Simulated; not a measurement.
**What a trial cell of Ta3Au relaxes into**

Computed with DFT PBE, scalar-relativistic, plane waves, PAW. Cutoff 420 eV, Γ-centred k mesh, Gaussian smearing, no spin polarisation in the final step.

The start puts Ta3Au on the Na3As structure type (P6_3/mmc, No. 194), with Au in place of As, Ta in place of Na, at a guessed volume.

```yaml
crystal:
  lattice:
    - [4.66057, 0.00000, 0.00000]
    - [-2.33028, 4.03617, 0.00000]
    - [0.00000, 0.00000, 8.14213]
  atoms:
    - { symbol: Ta, position: [0.00000, 0.00000, 0.25000] }
    - { symbol: Ta, position: [0.00000, 0.00000, 0.75000] }
    - { symbol: Ta, position: [0.33333, 0.66667, 0.58330] }
    - { symbol: Ta, position: [0.66667, 0.33333, 0.08330] }
    - { symbol: Ta, position: [0.33333, 0.66667, 0.91670] }
    - { symbol: Ta, position: [0.66667, 0.33333, 0.41670] }
    - { symbol: Au, position: [0.33333, 0.66667, 0.25000] }
    - { symbol: Au, position: [0.66667, 0.33333, 0.75000] }
```

Cell and atoms relax at zero pressure; the relaxation can't lower the symmetry of the start. After a coarse first stage the cell is made exact in the group found at 0.06 Å.

Formation energies are uncorrected and refer to the elements' standard structures at the same level.

**Question.** What does it relax into?

**Answer.** It keeps P6_3/mmc (No. 194). The result still has the Na3As structure. Conventional cell: a = 4.622 Å, c = 8.215 Å. Ta on Wyckoff site b (2 atoms of the primitive cell) has 3 Au at 2.67 Å and 6 Ta at 3.03 Å; Ta on Wyckoff site f (4 atoms of the primitive cell) is coordinated by 1 Au at 2.67 Å, 7 Ta at 2.88–3.03 Å and 3 Au at 3.03 Å; Au is coordinated by 5 Ta at 2.67 Å and 6 Ta at 3.03 Å.

```cif
data_structure
_symmetry_space_group_name_H-M 'P6_3/mmc'
_symmetry_Int_Tables_number 194
_cell_length_a 4.6219
_cell_length_b 4.6219
_cell_length_c 8.2146
_cell_angle_alpha 90.000
_cell_angle_beta 90.000
_cell_angle_gamma 120.000
_cell_volume 151.97
loop_
_atom_site_label
_atom_site_type_symbol
_atom_site_symmetry_multiplicity
_atom_site_Wyckoff_symbol
_atom_site_fract_x
_atom_site_fract_y
_atom_site_fract_z
_atom_site_occupancy
Ta1 Ta 2 b 0.00000 0.00000 0.25000 1
Ta2 Ta 4 f 0.33333 0.66667 0.57467 1
Au1 Au 2 c 0.33333 0.66667 0.25000 1
```

**Question.** What are its volume, energy, density and gap?

**Answer.** The volume per atom is 19.00 Å³ and the density is 16.17 g/cm³. The energy over the elements is 0.36 eV/atom and the gap on the 12×12×6 mesh is 0 eV (a metal).

The final run used a 12×12×6 mesh on its 8-atom cell and 0.10 eV smearing. For metals, differences of a few meV/atom aren't resolved. Spin–orbit coupling is left out. A structure relaxed within its symmetry needn't be a true minimum.

Cost: 3 runs of about 5.8 core-minutes in all, on Arm Neoverse V1 (shared hosts).